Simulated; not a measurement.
What DFT gives for In$_{2}$IF$_{3}$

```xyz
12
Lattice="-0.0144 4.3979 -0.0568 6.9214 -2.2212 -0.0016 0.0415 0.1214 -9.4879" Properties=species:S:1:pos:R:3 pbc="T T T"
F     2.8779    0.0593   -4.3738
F     4.1353    2.3307   -9.1154
F     2.7511   -0.0162   -0.4585
F     4.0193    2.2633   -5.1400
I     0.2730    0.0483   -7.0374
I     6.6728    2.2109   -2.4462
F     4.1262    0.1344   -7.2017
F     2.9242    2.2871   -2.5477
In    5.0247    0.1325   -5.3609
In    2.0185    2.1743   -0.6506
In    5.0533    0.1283   -8.9185
In    1.9331    2.1476   -4.0718
```

Level: r2SCAN, no spin polarisation; 500 eV; 4×3×2 (shifted by 0.5, 0.5, 0.5 steps) mesh; fermi-dirac occupations (width 0.1 eV); the program, fixed geometry.

Q: What is the formation energy?

A: -1.63 eV an atom against the elements' usual phases (free molecules for gases, crystals otherwise, with no correction for O₂ or N₂), so it is bound against them; other compounds may still compete. Relaxing would lower it.

Q: What does the stress say?

A: The pressure is -1.2 GPa (compression positive), so with the atoms held at these fractions the cell would first shrink; the forces are large, so a full relaxation may end otherwise. The principal stresses -6.1, -4.2, 6.7 GPa differ, so its shape would change too.

Q: Describe some of the short contacts.

A: F–In at 1.82 Å: least valence density 0.97 e/Å³ and ELF 0.18 there. F–F at 2.58 Å: least valence density 0.11 e/Å³ and ELF 0.03 there. I–In at 3.46 Å: least valence density 0.12 e/Å³ and ELF 0.22 there. Both are smooth PAW fields, read partly inside the augmentation spheres.

Q: Is there a gap?

A: It is a metal, with about 6.8 states/eV a cell as the mean within 0.25 eV of the Fermi level, mostly In s (54 %), I p (21 %) and F p (12 %).

Origin: a cell with some sites substituted, so it need not be a known compound. Caveats: many states at the Fermi level without spin polarisation, so a magnetic state may lie lower; the k mesh is coarse if the cell is a metal; atoms or cell far from equilibrium.

Cost: the run behind this (12 atoms in its input) took 99 s (wall time) on 2 threads (processor not recorded). The program was a development build.
